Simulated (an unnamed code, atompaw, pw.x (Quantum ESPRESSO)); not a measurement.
## W: does the PAW (atompaw) potential hold in the solid?

- Element: tungsten
- Generator: atompaw 4.2.0.5
- Type: PAW
- Functional: PBE
- Relativity: scalar-relativistic
- Frozen core: [Xe] 4f14
- Valence charge: 6
- Reference configuration: 5d4.5 6s1.5 6p0
- Partial waves: 6s (bound): rc 2.35 bohr; 6s channel at 1.15 Ry: rc 3.00 bohr; 6p (bound, empty): rc 3.00 bohr; 6p channel at 4.35 Ry: rc 3.00 bohr; 5d (bound): rc 1.50 bohr; 5d channel at 5 Ry: rc 1.50 bohr
- Local potential: bessel scheme, radius 2.15 bohr
- Core correction: smooth core density matched at 1.65 bohr
- Augmentation charge: sinc compensation charge, radius 2.80 bohr; PAW radius 3.00 bohr; waves and projectors: custom rrkj vanderbiltortho

Atomic tests: cutoffs needed: 40 Ry and 50 Ry (the cutoffs (Ry, on a coarse ladder) from which the occupation-weighted sum of valence levels, in a spherical-Bessel basis at the reference potential, stays within 10 and 1 mRy of its value at 400 Ry); ghost test: no extra level below or beside the all-electron valence levels (s, p, d, f tested) (spherical-Bessel basis up to 400 Ry, 20 bohr box); lowest eigenvalue of the overlap operator: 0.02 (s channel).

Crystal test: bcc W in pw.x 7.5, no spin, 14³ k-points, Fermi–Dirac smearing 0.01 Ry, cutoffs 60/600 Ry. The reference is all-electron LAPW (unnamed code) with the same functional, mesh and smearing; V0 and B0 come from Birch–Murnaghan fits to the pressures at five volumes. Errors are pseudo minus all-electron; Δ is the rms difference of the E(V) curves that follow from these fits, minima aligned, over ±6 % about the mean V0. Mesh and smearing are coarse, so the numbers serve the comparison and aren't converged zero-temperature values; the lattice is a test structure that the element need not adopt.

All-electron: a0 = 3.184 Å (V0 = 16.15 Å³/atom), B0 = 300.6 GPa.

Problem. How far does the potential miss the all-electron equation of state?

Solution. mean pressure error (GPa): -1.50; a0 (Å): 3.179; a0 error (%): -0.17; B0 error (%): +3.5; Δ (meV/atom): 5.3. The largest radius (3.00 bohr) exceeds half the bond length (2.60 bohr), so the spheres overlap, which is one possible source of error among others. The logarithmic derivative shows an extra or strongly shifted pseudo pole above the reference energy (s near 1.30 Ry).

```json
{"V (Å³/atom)": "15.323", "P all-electron (GPa)": "17.51", "P pseudo (GPa)": "16.26"}
{"V (Å³/atom)": "15.727", "P all-electron (GPa)": "8.35", "P pseudo (GPa)": "6.94"}
{"V (Å³/atom)": "16.130", "P all-electron (GPa)": "0.30", "P pseudo (GPa)": "-1.24"}
{"V (Å³/atom)": "16.533", "P all-electron (GPa)": "-6.79", "P pseudo (GPa)": "-8.42"}
{"V (Å³/atom)": "16.936", "P all-electron (GPa)": "-13.02", "P pseudo (GPa)": "-14.71"}
```

Problem. At the middle volume, how do free energy and pressure move when the wave cutoff is lowered (ecutrho held at 600 Ry)?

Solution.

| cutoff (Ry) | shift of F (meV/atom) | shift of P (GPa) |
| --- | --- | --- |
| 27 | +888.6 | -29.33 |
| 36 | +149.3 | -8.15 |
| 48 | +3.5 | -0.40 |

The run at the middle volume (104 k-points, 10 iterations) took about 8.1 s on one core of a shared host (AMD EPYC 9R45 96-Core Processor, 96 threads, 376 GiB, load 21).
